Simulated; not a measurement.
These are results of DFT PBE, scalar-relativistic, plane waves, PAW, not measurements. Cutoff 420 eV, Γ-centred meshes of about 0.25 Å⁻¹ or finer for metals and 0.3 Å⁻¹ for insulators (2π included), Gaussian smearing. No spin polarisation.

Temperature and zero-point effects are left out.

Two relaxed structures of CaLu₂Pd₃C₃:

1.

```xyz
9
Lattice="5.5794 0.0000 0.0000 -2.7897 4.8319 0.0000 0.0000 0.0000 5.1090" Properties=species:S:1:pos:R:3 pbc="T T T"
Ca    0.0000    0.0000    0.0000
Lu    0.0000    3.2213    2.5545
Lu    2.7897    1.6106    2.5545
Pd    2.7247    0.0000    0.0000
Pd    1.4273    2.4722    0.0000
Pd   -1.3623    2.3596    0.0000
C     0.8611    0.0000    2.5545
C     2.3591    4.0861    2.5545
C    -0.4306    0.7457    2.5545
```

2.

```xyz
9
Lattice="6.0349 0.0000 0.0000 -3.0175 5.2264 0.0000 0.0000 0.0000 5.6549" Properties=species:S:1:pos:R:3 pbc="T T T"
Ca    0.0000    0.0000    0.0000
Lu    3.0175    1.7421    0.0000
Lu    0.0000    3.4843    2.8275
Pd    4.3685    0.9621    2.8275
Pd    3.0175    3.3022    2.8275
Pd    1.6664    0.9621    2.8275
C     0.0000    0.0000    2.8275
C     0.0000    3.4843    0.6240
C     0.0000    3.4843    5.0309
```

**Question.** Which form is favoured at zero pressure, and by what margin per atom?

**Answer.** Cell 1 is lower, by 236 meV/atom. Cell 1 has space group P-62m (No. 189), 15.3 Å³/atom and no gap on its mesh; cell 2 has space group P-6m2 (No. 187), 19.8 Å³/atom and no gap. Counting C atoms around Ca, Lu and Pd (those within 1.25 times the shortest such distance or 1.15 times the sum of covalent radii; a plus sign parts nearer from farther groups; the shortest distance is added where it is long for a bond; a slash parts the counts of unlike sites), cell 1 has Ca 6, Lu 3, Pd 2+4 from 3.2 Å and cell 2 has Ca 2, Lu 2/6 from 3.5 Å, Pd 1. Cell 1 holds C–C units of three or more atoms (shortest 1.49 Å); cell 2 holds C–C pairs (shortest 1.25 Å). The denser one is the lower, and pressure would at first widen the difference. Both come from trial cells of a structure search.

Trial moments fell under 0.15 μB along the way in P-62m and P-6m2; another start might hold them. Cells relaxed within their symmetry can be saddle points.

Wall time of the runs, where recorded: PBE single point (2 runs, 9 atoms), 2.1 to 3.1 min each on one thread; PBE cell relaxation (2 runs, 9 atoms), 5.2 to 6.1 min each on one thread; PBE phonon run, 14 min on 3 threads. They ran on Intel Xeon at 2.5 GHz (Skylake/Cascade Lake). Launch command of the longest: `dft run input.yaml --threads 3 --pin off --max-ram 7680MiB --backend cpu --events-out ev --progress --plain --runs-dir out`. Each time covers all that its run computed. The hosts were shared, so the times are rough. The program was a development build.
